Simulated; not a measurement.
Theory: DFT PBE, scalar-relativistic, plane waves, PAW. All cells share a 420 eV cutoff and Γ-centred k meshes spaced at most about 0.3 Å⁻¹ (about 0.25 or finer for metals, 2π included). No spin polarisation.

Temperature and zero-point effects are left out.

Two forms of Mo₂Cl were relaxed alike.

A.

```
CELL_PARAMETERS angstrom
3.11800 0.00000 0.00000
0.00000 3.11800 0.00000
0.00000 0.00000 11.97551
ATOMIC_POSITIONS crystal
Mo 0.50000 0.00000 0.80597
Mo 0.00000 0.50000 0.93393
Mo 0.00000 0.50000 0.19403
Mo 0.50000 0.00000 0.06607
Cl 0.00000 0.50000 0.66138
Cl 0.50000 0.00000 0.33862
```

B.

```
CELL_PARAMETERS angstrom
3.20873 0.00000 0.00000
-1.60436 2.77884 0.00000
0.00000 0.00000 6.07735
ATOMIC_POSITIONS crystal
Mo 0.33333 0.66667 0.36790
Mo 0.66667 0.33333 0.63210
Cl 0.00000 0.00000 0.00000
```

Question: Which form is favoured at zero pressure, and by what margin per atom?

Answer: A is lower, by 138 meV/atom. A has space group P4/nmm (No. 129), 19.4 Å³/atom and no gap on its mesh; B has space group P-3m1 (No. 164), 18.1 Å³/atom and no gap. Counting Cl atoms around Mo (those within 1.25 times the shortest such distance or 1.15 times the sum of covalent radii; the shortest distance is added where it is long for a bond; a slash parts the counts of unlike sites), A has Mo 1 from 3.3 Å/4 and B has Mo 3. Both come from invented guesses.

Weakly bound directions are ill-defined at this level, which has no dispersion term (P4/nmm), and this can change margins and order among such cells. In P-3m1 an odd number of electrons in the primitive cell allows no gap without spin; a larger cell or a magnetic state could open one. A magnetic state wasn't ruled out in cells without spin, among them P-3m1. Cells relaxed within their symmetry can be saddle points.
